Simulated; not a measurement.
A sheet of ZnSe under strain

A free-standing layer, 4 atoms in a cell of 4.027 × 4.027 Å at 90° (antiPbO type), 3.03 Å between its outer nuclei, built from a prototype, its stability not tested in these runs. The program: PBE+D3(BJ), PAW, 420 eV, 8×8×1 mesh. It is strained by x per cent equally along both axes, atoms relaxed; y is the tensile stress along x per length. The small cell can't ripple, as a free sheet would under compression.

| x (%) | y (N/m) |
| --- | --- |
| -4.0 | -2.41 |
| -2.0 | -1.08 |
| 0.0 | 0.01 |
| 2.0 | 0.90 |
| 4.0 | 1.60 |
| 7.0 | ? |

Fit y = c1 x + c2 x² to the other rows, give the stiffness, and predict the missing row.

Least squares on the rows shown. y = 0.5000 x − 0.02515 x². The stiffness C11 + C12 is 100 c1 = 50 N/m. At x = 7.0 the fit asked for gives 2.27 N/m. The run gave 2.40 N/m, so the fit is 0.13 N/m too low, 2.7 % of the span of the series, against an rms of 0.01 N/m on the fitted rows. The row lies outside the fitted range. With a term in x³ added, a fit to the same known rows predicts 2.40 N/m, so most of the miss is curvature that the known rows already hold.

Cost: 6 runs of about 6.8 core-minutes in all, on Arm Neoverse V2 (shared hosts).